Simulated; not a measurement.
Molecular dynamics on a 2×2×1 supercell (16 atoms) of SnPbSe2 (ordering on rocksalt), relaxed with r2SCAN. Forces come from PBE in a PAW code: a Langevin thermostat at fixed volume, 800 K, steps of 1 fs. Spin polarisation is off, nuclei are classical, and the run is far too short for thermal averages. The structure comes from a prototype and may be hypothetical.

```yaml
crystal:
  lattice:
    - [8.6166117966, 0.0, 0.0]
    - [0.0, 8.6166117966, 0.0]
    - [0.0, 0.0, 6.1147028166]
  atoms:
    - { symbol: Sn, position: [0.0, 0.0, 0.0] }
    - { symbol: Se, position: [0.0, 0.0, 0.5] }
    - { symbol: Pb, position: [0.25, 0.25, 0.5] }
    - { symbol: Se, position: [0.25, 0.25, 0.0] }
    - { symbol: Sn, position: [0.0, 0.5, 0.0] }
    - { symbol: Se, position: [0.0, 0.5, 0.5] }
    - { symbol: Pb, position: [0.25, 0.75, 0.5] }
    - { symbol: Se, position: [0.25, 0.75, 0.0] }
    - { symbol: Sn, position: [0.5, 0.0, 0.0] }
    - { symbol: Se, position: [0.5, 0.0, 0.5] }
    - { symbol: Pb, position: [0.75, 0.25, 0.5] }
    - { symbol: Se, position: [0.75, 0.25, 0.0] }
    - { symbol: Sn, position: [0.5, 0.5, 0.0] }
    - { symbol: Se, position: [0.5, 0.5, 0.5] }
    - { symbol: Pb, position: [0.75, 0.75, 0.5] }
    - { symbol: Se, position: [0.75, 0.75, 0.0] }
kpoints:
  mp_grid: { grid: [2, 2, 2] }
hamiltonian:
  xc: pbe
scf:
  occupations: { method: fermi_dirac, width: 0.069 }
md:
  ensemble: nvt_langevin
  temperature: 800
  timestep: 1.0
  n_steps: 20
  initial_velocities: maxwell_boltzmann
  seed: 6624
```

Command: `dft run input.yaml --threads 4 --pin off --max-ram 3686MiB --backend cpu --events-out ev --progress --plain --runs-dir out`.

Question: What wall time did it need on 4 threads of Arm Neoverse N1 (shared host), load about 0.8 per core, and what peak of host memory did it reach?

Answer: About 4.1 min, with a peak of 2 GiB.

| step | t (fs) | T (K) | free energy F from step 0 (meV/atom) | kinetic energy (meV/atom) | largest force (eV/Å) |
| --- | --- | --- | --- | --- | --- |
| 0 | 0 | 750 | 0.0 | 96.9 | 0.00 |
| 1 | 1 | 717 | 0.0 | 92.7 | 0.02 |
| 2 | 2 | 641 | 0.0 | 82.9 | 0.04 |
| 3 | 3 | 690 | 0.1 | 89.2 | 0.06 |
| 4 | 4 | 717 | 0.2 | 92.7 | 0.07 |
| 5 | 5 | 718 | 0.3 | 92.8 | 0.09 |
| 6 | 6 | 701 | 0.4 | 90.6 | 0.10 |
| 7 | 7 | 711 | 0.5 | 91.9 | 0.12 |
| 8 | 8 | 729 | 0.6 | 94.3 | 0.13 |
| 9 | 9 | 684 | 0.8 | 88.4 | 0.15 |
| 10 | 10 | 668 | 1.0 | 86.3 | 0.16 |
| 11 | 11 | 686 | 1.2 | 88.7 | 0.17 |
| 12 | 12 | 665 | 1.4 | 86.0 | 0.18 |
| 13 | 13 | 668 | 1.7 | 86.3 | 0.20 |
| 14 | 14 | 669 | 2.0 | 86.5 | 0.21 |
| 15 | 15 | 704 | 2.3 | 91.0 | 0.22 |
| 16 | 16 | 737 | 2.6 | 95.3 | 0.24 |
| 17 | 17 | 724 | 3.0 | 93.5 | 0.26 |
| 18 | 18 | 705 | 3.4 | 91.1 | 0.28 |
| 19 | 19 | 699 | 3.7 | 90.4 | 0.30 |
| 20 | 20 | 712 | 4.1 | 92.1 | 0.31 |

The temperature starts at 750 K, is lowest at step 2 (641 K, 2 fs) and ends at 712 K. By the last step the atoms have moved 0.08 Å in the root mean square, the drift of the whole cell taken out, 0.13 Å at most.

Positions (Å) and forces (eV/Å) at step 20:
```
Sn   0.000   0.045   0.038     0.081  -0.196   0.050
Se  -0.082  -0.033   3.022     0.221   0.171  -0.018
Pb   2.244   2.160   3.057    -0.277   0.148  -0.015
Se   2.155   2.158  -0.004     0.221   0.011   0.034
Sn  -0.043   4.319  -0.071     0.109   0.156  -0.070
Se  -0.093   4.354   3.034     0.076  -0.152   0.155
Pb   2.138   6.477   3.086    -0.148  -0.164  -0.029
Se   2.191   6.476   0.026     0.066  -0.073  -0.021
Sn   4.331   0.055  -0.051    -0.144  -0.140  -0.087
Se   4.223  -0.003   3.080     0.066   0.101   0.105
Pb   6.449   2.089   3.054     0.083   0.194  -0.051
Se   6.493   2.106  -0.048    -0.036   0.129   0.118
Sn   4.320   4.274  -0.005    -0.119   0.147  -0.168
Se   4.321   4.349   3.164    -0.189  -0.196   0.052
Pb   6.434   6.478   3.072     0.083  -0.068  -0.019
Se   6.590   6.488   0.010    -0.093  -0.068  -0.037
```
